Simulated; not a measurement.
The calculation used DFT PBE, scalar-relativistic, plane waves, PAW. Settings: cutoff 420 eV, Γ-centred meshes spaced at most about 0.3 Å⁻¹, and about 0.25 Å⁻¹ or finer for metals (2π included), Gaussian smearing. No spin polarisation.

These are static total energies at zero pressure.

Question: Which of these relaxed structures of Si2Bi2Se is the lowest in energy?
A.

```xyz
10
Lattice="6.0742 -3.6674 0.0000 6.0742 3.6674 0.0000 0.0000 0.0000 7.0091" Properties=species:S:1:pos:R:3 pbc="T T T"
Si   10.2426    1.0973    5.0310
Si    1.9058    1.0973    5.0310
Si    1.9058   -1.0973    1.5264
Si   10.2426   -1.0973    1.5264
Bi    4.3114    2.1480    5.8166
Bi    7.8369    2.1480    5.8166
Bi    7.8369   -2.1480    2.3120
Bi    4.3114   -2.1480    2.3120
Se    6.0742   -1.4976    5.9040
Se    6.0742    1.4976    2.3995
```

B.

```xyz
5
Lattice="-1.8771 1.8771 8.3948 1.8771 -1.8771 8.3948 1.8771 1.8771 -8.3948" Properties=species:S:1:pos:R:3 pbc="T T T"
Si    0.0000    1.8771    4.1974
Si    1.8771    0.0000    4.1974
Bi    0.0000    0.0000    6.5794
Bi    0.0000    0.0000   10.2103
Se    0.0000    0.0000    0.0000
```

Answer: A. The other, B, lies 131 meV/atom higher. Forms: A Cmc2_1; B I4/mmm. Counting Bi or Si atoms around Se (for each partner element, those within 1.25 times its shortest distance or 1.15 times the sum of covalent radii, where it is the nearest in units of that sum or under 1.3; the shortest distance is added where it exceeds 1.18 times the sum of covalent radii): A has Se 2; B has Se 8 from 3.2 Å. Both come from invented guesses. Even the lowest of the cells shown lies +0.10 eV/atom against the elements.

These runs have no spin–orbit coupling, which can matter for Bi. Cells relaxed within their symmetry can be saddle points. Some candidate types were left out of the draw beforehand, so a known form may be missing.
